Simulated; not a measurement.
## Two states of CrAuS2

```
CELL_PARAMETERS angstrom
1.73039 3.04984 -0.02846
-1.74216 3.05663 0.01348
-1.82440 1.00336 7.15037
ATOMIC_POSITIONS crystal
Au 0.90276 0.30050 0.48909
Cr 0.40203 0.39340 0.01258
S 0.93264 0.05736 0.83864
S 0.58273 0.62153 0.18011
```

The numbers come from plane-wave PAW DFT: r2SCAN, 500 eV, 6×6×3 Γ-centred k points, fermi-dirac occupations (width 0.0235 eV). Nothing was relaxed.

State A: no moments (no spin polarisation). State B: Cr2 up (collinear spin).

Task: Compare the two self-consistent states.

Result: State B is lower by 205.1 meV an atom at zero smearing; in free energy at this smearing B lies -204.5 meV an atom from A.

```tsv
state	free energy (meV/atom)	largest moment in a small sphere (μB)	net moment (μB/cell)	gap on mesh (eV)	pressure (GPa)	largest force (eV/Å)
A	204.5	0.00	0.00	metal	6.3	6.40
B	0.0	2.15	2.94	metal	13.9	8.06
```

Origin: a strained cell with displaced atoms, so it need not be a known compound. Caveats: semilocal functionals often miss the gap of such magnets; the k mesh is coarse if the cell is a metal; atoms or cell far from equilibrium; odd electron count without spin polarisation, so a magnetic state may lie lower.

Of two timed runs behind this (inputs of 4 atoms), the shorter took 94 s of wall time and the longer 2.6 min, on one thread (processor not recorded). The program was a development build.
